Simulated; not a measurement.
All numbers below come from DFT PBE, scalar-relativistic, plane waves, PAW. Cutoff 420 eV, Γ-centred meshes of about 0.25 Å⁻¹ or finer for metals and 0.3 Å⁻¹ for insulators (2π included), Gaussian smearing. No spin polarisation.

Temperature and zero-point effects are left out.

Compare these two cells of In2Ge2O3, each relaxed at this level.

A.

```
CELL_PARAMETERS angstrom
5.22599 0.00000 0.00000
-2.61299 4.52584 0.00000
0.00000 0.00000 7.87517
ATOMIC_POSITIONS crystal
In 0.00000 0.00000 0.26738
In 0.00000 0.00000 0.73262
Ge 0.33333 0.66667 0.61314
Ge 0.66667 0.33333 0.38686
O 0.65437 0.00000 0.50000
O 0.00000 0.65437 0.50000
O 0.34563 0.34563 0.50000
```

B.

```
CELL_PARAMETERS angstrom
3.30044 0.00000 0.00000
-1.65022 2.85826 0.00000
0.00000 0.00000 13.77600
ATOMIC_POSITIONS crystal
In 0.33333 0.66667 0.10915
In 0.66667 0.33333 0.89085
Ge 0.33333 0.66667 0.42317
Ge 0.66667 0.33333 0.57683
O 0.66667 0.33333 0.17095
O 0.33333 0.66667 0.82905
O 0.00000 0.00000 0.00000
```

**Question.** Which form is favoured at zero pressure, and by what margin per atom?

**Answer.** A is lower, by 113 meV/atom. A has space group P321 (No. 150), 26.6 Å³/atom and a gap of 1.44 eV on its mesh; B has space group P-3m1 (No. 164), 18.6 Å³/atom and no gap. Counting O atoms around Ge and In (those within 1.25 times the shortest such distance or 1.15 times the sum of covalent radii, 1.27 where that leaves under three; a plus sign parts nearer from farther groups; the shortest distance is added where it exceeds 1.18 times the sum of covalent radii), A has In 3 from 2.6 Å, Ge 3 and B has In 3+3, Ge 3 from 4.0 Å. Both come from trial cells of a structure search, whose lowest cell (I2_13, 23.3 Å³/atom) lies 29 meV/atom below the lower of the two.

No dispersion correction is applied, so the spacing and binding between layers, chains or molecules are poorly described (P321, P-3m1), and this can change margins and order among such cells. Kohn–Sham gaps at this level usually fall short of measured ones. With atoms moved at random, A came back. B had no clear such test and can be a saddle point. Some candidate types were left out of the draw beforehand, so a known form may be missing.

Cost: 3 of the runs behind this (PBE cell relaxation; inputs of 7 to 14 atoms) took 31 to 66 s of wall time each, on one thread of AMD EPYC 9R45 (Zen 5). Launch command: `dft run input.yaml --threads 1 --pin off --max-ram 2560MiB --backend cpu --events-out ev --progress --plain --runs-dir out`. The hosts were shared with other jobs. The program was a development build.
